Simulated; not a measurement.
Input

```yaml
crystal:
  lattice:
    - [0.0, 2.2803836662, 2.2803836662]
    - [2.2803836662, 0.0, 2.2803836662]
    - [2.2803836662, 2.2803836662, 0.0]
  atoms:
    - { symbol: Mg, position: [0.0, 0.0, 0.0] }
hamiltonian:
  xc: blyp
  pseudopotentials:
    kind: paw
    paw:
      Mg: "pseudopotentials/Mg.paw"
basis:
  ecutwfc: 420
  fft_grid_basis: typed
kpoints:
  mp_grid: { grid: [19, 19, 19], shift: [0, 0, 0] }
magnetization:
  spin_polarized: false
scf:
  occupations: { method: fermi_dirac, width: 0.1 }
```

Terminal output

```
Engine: dft, aarch64-unknown-linux-gnu
Pseudopotentials: kind: paw
Pseudopotential: Mg, paw, valence charge 10, recommended cutoff 420 eV (normal) 
Functional definition: BLYP
  parameter beta = 0.0042
  parameter a = 0.04918
  parameter b = 0.132
  parameter c = 0.2533
  parameter d = 0.349
  exchange = b88_x(beta = beta)
  correlation = lyp_c(a = a, b = b, c = c, d = d)
Crystal: 1 atoms, lattice volume = 23.717 Å³
Basis set: ecut = 420 eV, 459 PW (Γ), exchange–correlation on 48×48×48 points (8 copies of the dense FFT grid, shifted against one another)
Bands: 9, of which v1, the nominal top of the filled ones, is band 5 counted from 1 (4 counted from 0)
Symmetry: 48 space group operations
Space group: Fm-3m (ITA 225), of the structure as read, at distance tolerance 2.9e-5 Å
k-points: 220 of 6859
Non-local potential: Mg, projectors of the file, l = 0: 3, l = 1: 2, l = 2: 1
PAW form: soft (Blöchl's): semilocal exchange-correlation on the pseudo side does not see the compensation charge
PAW frozen core: Mg, regenerated for the run's functional, and the local potential with it (the file was generated under x = pbe(κ = 0.804, μ = 0.2195149727645171), c = pbe(β = 0.06672455060314922))
PAW one-centre angular grid: Mg, 110 points (default); XC on 64 Gauss nodes
Initial density: superposition of atomic densities (neutral atoms: chi_scale 0, normalization atom), corrected by the library's trained network
Initial wavefunctions: pseudopotential atomic-orbital guess
Functional: x = b88, c = lyp
SCF iter   1: F=—  HF=-1926.760644 eV  |F-HF|=—  |Δ(HF+E_count)|=         —  Δρ=2.83e-3  dr2=2.16e-3  ethr=1.77e-3  ⟨swp⟩=5.6  Hψ=14066  notcnv=0
SCF iter   2: F=—  HF=-1926.761211 eV  |F-HF|=—  |Δ(HF+E_count)|=   5.67e-4  Δρ=1.57e-3  dr2=6.06e-4  ethr=2.16e-5  ⟨swp⟩=1.5  Hψ=3851  notcnv=0
SCF iter   3: F=—  HF=-1926.761461 eV  |F-HF|=—  |Δ(HF+E_count)|=   2.50e-4  Δρ=2.74e-4  dr2=5.69e-6  ethr=6.06e-6  ⟨swp⟩=2.0  Hψ=2284  notcnv=0
SCF iter   4: F=—  HF=-1926.761453 eV  |F-HF|=—  |Δ(HF+E_count)|=   7.92e-6  Δρ=1.02e-4  dr2=9.00e-7  ethr=5.69e-8  ⟨swp⟩=2.0  Hψ=2860  notcnv=0
iter 5 did not close the SCF: its close was put off for the readings that it lacked (scf_convergence_deferred on its scf_iter line)
SCF iter   5: F=-1926.761453 eV  HF=-1926.761453 eV  |F-HF|=9.21e-11  |Δ(HF+E_count)|=   8.99e-8  Δρ=1.92e-5  dr2=3.98e-8  ethr=9.00e-9  ⟨swp⟩=2.0  Hψ=3093  notcnv=0
SCF iter   6: F=-1926.761453 eV  HF=-1926.761453 eV  |F-HF|=1.90e-10  |Δ(HF+E_count)|=   2.51e-8  Δρ=2.07e-6  dr2=3.92e-10  ethr=3.98e-10  ⟨swp⟩=1.0  Hψ=5983  notcnv=0
SCF 1 converged in 6 iterations: F = -1926.761453 eV  dr2 = 3.92e-10
SCF converged after 6 iterations
Free energy (F): -1926.761453 eV
Harris-Foulkes:  -1926.761453 eV  (|F-HF|=1.90e-10)
Internal energy: -1926.745662 eV  (E = F + TS)
E sigma→0 (E₀):  -1926.753558 eV
Entropy (-TS):   -0.015790 eV (-15.790 meV/atom)
Fermi energy:    5.797811 eV
--- Per-component energies (eV) ---
  E_band       = -358.922924
  E_kinetic    = 74.864060
  E_local      = -1630.527695  (includes V_loc(G=0)·N_el)
  E_nonlocal   = 92.265477
  E_hartree    = 584.593597
  E_xc         = -27.471499
  E_vxc        = -35.572781  (∫ρ·V_xc dr)
  E_paw        = -296.685869  (= ΣΔE_a)
  E_vpaw       = -29.139864  (= ΣTr[D̂ρ^β])
  E_aug_tail   = -0.000000  (compensation charges beyond the density's cutoff)
  E_ewald      = -723.785973
  E_core_change = 0.002240  (= ΣΔE_core)
  E_smearing   = -0.015790  (= −TS)
  E_closure    = -0.000000  (closes the sum)
  Σ components = -1926.761453   (vs F -1926.761453, Δ=0.00e0)
```

Cost: the run behind this took 1.1 s (wall time) on 2 threads (processor not recorded). The program was a development build.
